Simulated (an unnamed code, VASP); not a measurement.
BeSe in VASP and in the unnamed code

```
Be Se
1.0
     0.00000    2.56839    2.58104
     2.56839    0.00000    2.58104
     2.56839    2.56839    0.00000
Be Se
1 1
Direct
  0.00000 0.00000 0.00000
  0.25000 0.25000 0.25000
```

Change from the starting cell: biaxial_xy strain -0.5%.

Alike in both runs: task single point; functional r2SCAN; k mesh 8 × 8 × 8; no spin polarisation.

|  | VASP | unnamed code |
| --- | --- | --- |
| version | VASP 6.6.1 | unnamed code |
| potentials or method | VASP PAW PBE potentials, release 64 (Be, Se) | plane waves, PAW |
| plane-wave cutoff (eV) | 520 | 500 |
| occupations | gaussian, width 0.01 eV | fixed |
| valence electrons in the cell | 8 | 18 |

```csv
,VASP,unnamed code,unnamed code less VASP
gap on the k mesh at the Fermi level (eV),3.08,3.08,+0.002
pressure (GPa),1.1,0.8,-0.28
largest component of the traceless stress (GPa),0.27,0.27,+0.003
```

The two sets of potentials don't hold the same shells in valence.

Caveats: the PAW data sets were made with another functional, which shifts forces and pressure a little (VASP). A k mesh can miss the band edges.

Cost of the runs:

|  | VASP | unnamed code |
| --- | --- | --- |
| wall time | not given | 2.3 s |
| run on | 1 core | 4 threads |
| processor | Intel Xeon Platinum 8175M (Skylake/Cascade Lake) | not recorded |
| launch command | `mpirun -np 1 vasp_std > vasp.out` | `dft run input.yaml --threads 4 --pin off --max-ram 3686MiB --backend cpu --events-out ev --progress --plain --runs-dir out` |

Each run was timed once on a shared host, so it is rough. A run may also have computed things that aren't shown. The unnamed code was a development build.
